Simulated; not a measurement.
The calculation used DFT PBE, scalar-relativistic, plane waves, PAW. Several structures of MgTeSe3 were relaxed, and the powder pattern of one of them was computed from 10° to 70° in 2θ (λ = 1.5406 Å; lines under 1 % are left out).

Cu Kα1 powder pattern (kinematic, no thermal factors).
```
2θ (°)  relative intensity
 15.57                 100
 20.61                  12
 23.35                  15
 23.47                   5
 28.29                  11
 31.43                  52
 33.35                  34
 34.23                   5
 37.08                  23
 39.60                   5
 41.26                   1
 41.85                   3
 41.92                  19
 47.75                   2
 47.95                  12
 48.01                  23
 48.54                  14
 48.60                   3
 50.78                   9
 52.77                   2
 53.87                   8
 54.05                   9
 54.59                   2
 56.66                   2
 58.52                   9
 60.28                   2
 62.17                   5
 63.66                   7
 64.91                   5
 65.55                   2
 65.61                   5
 67.05                   2
```

Question: Which structure gives it?
A.

Space group P4mm (No. 99). a = 5.342 Å, b = 5.342 Å, c = 6.332 Å, α = 90.00°, β = 90.00°, γ = 90.00°
| atom | site | symmetry | x | y | z |
| --- | --- | --- | --- | --- | --- |
| Mg | 1b | 4mm | 0.5000 | 0.5000 | 0.3096 |
| Te | 1a | 4mm | 0.0000 | 0.0000 | 0.5171 |
| Se | 2c | 2mm. | 0.5000 | 0.0000 | 0.3568 |
| Se | 1a | 4mm | 0.0000 | 0.0000 | 0.8977 |

B.

Space group Pm-3m (No. 221). a = 5.023 Å, b = 5.023 Å, c = 5.023 Å, α = 90.00°, β = 90.00°, γ = 90.00°
```json
{"atom": "Mg", "site": "1b", "symmetry": "m-3m", "x": "0.5000", "y": "0.5000", "z": "0.5000"}
{"atom": "Te", "site": "1a", "symmetry": "m-3m", "x": "0.0000", "y": "0.0000", "z": "0.0000"}
{"atom": "Se", "site": "3c", "symmetry": "4/mm.m", "x": "0.0000", "y": "0.5000", "z": "0.5000"}
```

C.

Space group R3m:H (No. 160). a = 7.574 Å, b = 7.574 Å, c = 11.419 Å, α = 90.00°, β = 90.00°, γ = 120.00°
| atom | site | symmetry | x | y | z |
| --- | --- | --- | --- | --- | --- |
| Mg | 3a | 3m | 0.3333 | 0.6667 | 0.5248 |
| Te | 3a | 3m | 0.3333 | 0.6667 | 0.1791 |
| Se | 9b | .m | 0.5020 | 0.0040 | 0.0692 |

Answer: C. Its strongest line, at 2θ = 15.57°, has d = λ/(2 sin θ) = 5.687 Å and is the (1 0 1) reflection of the conventional R3m cell with a = 7.574 Å, c = 11.419 Å. The others have their strongest lines at 16.6° (A); 30.8° (B).

The cells needn't be stable.
